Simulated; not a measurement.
# Formation energy of ReO3-type BiBr₃

The computed numbers are results of PBE, scalar-relativistic (no spin polarisation) in a plane-wave PAW code at 420 eV, Γ-centred 6×6×6 mesh, 0.05 eV Gaussian smearing; PAW files: the program's generated set soft_2.

The start was a prototype's sites filled with these elements. The Crystallography Open Database lists the compound in space groups C2/m, P21/c, so this is a trial structure. The ideal cubic cell shuts out tilts of the octahedra, which such structures often take.

It takes space group Pm-3m (No. 221, cubic). Conventional cell: a = 5.735 Å, b = 5.735 Å, c = 5.735 Å, α = 90.00°, β = 90.00°, γ = 90.00°. Bi (site symmetry m-3m) is surrounded by 6 Br at 2.87 Å. Br (site symmetry 4/mmm) is surrounded by 2 Bi at 2.87 Å. (Neighbours are counted to 15 % beyond the shortest distance.)

The elements were computed in their standard states with the same datasets, cutoff and functional. Absolute energies hang on the potentials; compare differences alone.

Energy of the relaxed cell (4 atoms, smearing extrapolated to zero): -20748.615 eV. Elements, in eV/atom: Bi -12396.551, Br -2783.181.

Question: What is the formation energy?

Answer: [-20748.615 − (1 × -12396.551 + 3 × -2783.181)] / 4 = -0.63 eV/atom, or -61 kJ per mole of atoms.

The value is for 0 K, without zero-point energy. Uncorrected semilocal values for oxides, chalcogenides and halides often miss by tenths of an eV an atom. A negative value shows stability against the elements alone, not against other compounds or structures.

 Spin–orbit coupling, which matters for such heavy elements, is left out. The program warned that the potential is rough where the density is thin (voids or gaps), so long spacings are poorly fixed.

Cost: the PBE single point behind this (4 atoms in its input) took 22 s of wall time on 2 threads of Arm Neoverse V2, with a peak memory of 0.54 GiB. Launch command: `dft run input.yaml --threads 2 --pin off --max-ram 2662MiB --backend cpu --events-out ev --progress --plain --runs-dir out`. The host was shared, so the time is rough. The program was a development build.
